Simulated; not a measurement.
All numbers below come from DFT PBE, scalar-relativistic, plane waves, PAW. Several structures of NbAl2F3 were relaxed, and the powder pattern of one of them was computed from 10° to 70° in 2θ (λ = 1.5406 Å; lines under 1 % are left out).

Cu Kα1 powder pattern (kinematic, no thermal factors).
2θ (°) (relative intensity): 22.31 (100), 22.55 (18), 25.89 (6), 36.78 (45), 37.08 (25), 43.57 (80), 43.83 (6), 45.53 (16), 46.03 (12), 53.23 (26), 58.20 (13), 58.83 (17), 59.90 (1), 60.31 (9), 66.25 (8), 66.45 (9)

Question: Which structure gives it?
1.

```cif
data_structure
_symmetry_space_group_name_H-M 'P6/mmm'
_symmetry_Int_Tables_number 191
_cell_length_a 5.0178
_cell_length_b 5.0178
_cell_length_c 3.6411
_cell_angle_alpha 90.000
_cell_angle_beta 90.000
_cell_angle_gamma 120.000
_cell_volume 79.40
loop_
_atom_site_label
_atom_site_type_symbol
_atom_site_symmetry_multiplicity
_atom_site_Wyckoff_symbol
_atom_site_fract_x
_atom_site_fract_y
_atom_site_fract_z
_atom_site_occupancy
Al1 Al 2 c 0.33333 0.66667 0.00000 1
Nb1 Nb 1 a 0.00000 0.00000 0.00000 1
F1 F 3 g 0.50000 0.00000 0.50000 1
```

2.

```cif
data_structure
_symmetry_space_group_name_H-M 'P-6m2'
_symmetry_Int_Tables_number 187
_cell_length_a 4.2417
_cell_length_b 4.2417
_cell_length_c 6.0247
_cell_angle_alpha 90.000
_cell_angle_beta 90.000
_cell_angle_gamma 120.000
_cell_volume 93.88
loop_
_atom_site_label
_atom_site_type_symbol
_atom_site_symmetry_multiplicity
_atom_site_Wyckoff_symbol
_atom_site_fract_x
_atom_site_fract_y
_atom_site_fract_z
_atom_site_occupancy
Al1 Al 1 d 0.33333 0.66667 0.50000 1
Al2 Al 1 b 0.00000 0.00000 0.50000 1
Nb1 Nb 1 a 0.00000 0.00000 0.00000 1
F1 F 2 h 0.33333 0.66667 0.18817 1
F2 F 1 e 0.66667 0.33333 0.00000 1
```

3.

```cif
data_structure
_symmetry_space_group_name_H-M 'R-3m:H'
_symmetry_Int_Tables_number 166
_cell_length_a 4.8828
_cell_length_b 4.8828
_cell_length_c 11.8220
_cell_angle_alpha 90.000
_cell_angle_beta 90.000
_cell_angle_gamma 120.000
_cell_volume 244.10
loop_
_atom_site_label
_atom_site_type_symbol
_atom_site_symmetry_multiplicity
_atom_site_Wyckoff_symbol
_atom_site_fract_x
_atom_site_fract_y
_atom_site_fract_z
_atom_site_occupancy
Al1 Al 6 c 0.33333 0.66667 0.37039 1
Nb1 Nb 3 a 0.00000 0.00000 0.00000 1
F1 F 9 d 0.83333 0.16667 0.16667 1
```

4.

```cif
data_structure
_symmetry_space_group_name_H-M 'P-3m1'
_symmetry_Int_Tables_number 164
_cell_length_a 4.8822
_cell_length_b 4.8822
_cell_length_c 5.1266
_cell_angle_alpha 90.000
_cell_angle_beta 90.000
_cell_angle_gamma 120.000
_cell_volume 105.82
loop_
_atom_site_label
_atom_site_type_symbol
_atom_site_symmetry_multiplicity
_atom_site_Wyckoff_symbol
_atom_site_fract_x
_atom_site_fract_y
_atom_site_fract_z
_atom_site_occupancy
Al1 Al 2 d 0.66667 0.33333 0.22611 1
Nb1 Nb 1 b 0.00000 0.00000 0.50000 1
F1 F 3 e 0.50000 0.00000 0.00000 1
```

Answer: 3. Its strongest line, at 2θ = 22.31°, has d = λ/(2 sin θ) = 3.982 Å and is the (1 0 1) reflection of the conventional R-3m cell with a = 4.883 Å, c = 11.822 Å. The others have their strongest lines at 43.8° (1); 42.6° (2); 27.3° (4).

The cells needn't be stable.
